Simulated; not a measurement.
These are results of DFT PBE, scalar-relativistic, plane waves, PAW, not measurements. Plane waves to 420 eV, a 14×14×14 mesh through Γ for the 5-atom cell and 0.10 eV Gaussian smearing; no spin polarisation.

Formation energies are uncorrected and count from the elements' standard states at the same level.

Problem. Give a relaxed trial structure of a tetragonal metal that holds W and 2 more elements, with a formation energy near −0.27 eV/atom and a density near 9.68 g/cm³, in a cell of 5 atoms.

Solution. HfSi3W, space group I4mm (No. 107). Around Hf lie 9 Si at 2.83–2.94 Å, 4 Hf at 3.20 Å and 1 W at 3.21 Å; Si on its first site has 4 W at 2.64 Å, 1 Si at 2.66 Å, 4 Hf at 2.93 Å and 4 Si at 3.20 Å; Si on its second site is surrounded by 1 W at 2.56 Å, 4 Si at 2.59 Å and 4 Hf at 2.83 Å; W is surrounded by 9 Si at 2.56–2.64 Å, 4 W at 3.20 Å and 1 Hf at 3.21 Å; 1 more site not described.

```xyz
5
Lattice="-1.6016 1.6016 7.4641 1.6016 -1.6016 7.4641 1.6016 1.6016 -7.4641" Properties=species:S:1:pos:R:3 pbc="T T T"
Hf    0.0000    0.0000    0.0882
Si    0.0000    0.0000    5.6904
Si    0.0000    0.0000    9.2421
Si    0.0000    0.0000    3.0304
W     0.0000    0.0000   11.8053
```

The volume per atom is 15.32 Å³ and the density is 9.68 g/cm³. The formation energy is −0.27 eV/atom. The gap on the 14×14×14 mesh of the 5-atom cell is 0 eV (a metal).

The cell was found from a proposed guess, not taken from experiment. The answer needn't be unique; the calculation gave this one.

Spin–orbit coupling, which can matter for Hf and W, is left out. A structure relaxed within its symmetry needn't be a true minimum.

Run times: of two of the runs behind this (PBE cell relaxation; inputs of 5 atoms), the shorter took 65 s of wall time and the longer 3.8 min, on one thread of Intel Xeon Platinum 8259CL (Skylake/Cascade Lake). Launch command: `dft run input.yaml --threads 1 --pin off --max-ram 2560MiB --backend cpu --events-out ev --progress --plain --runs-dir out`. The hosts were shared with other jobs. The program was a development build.
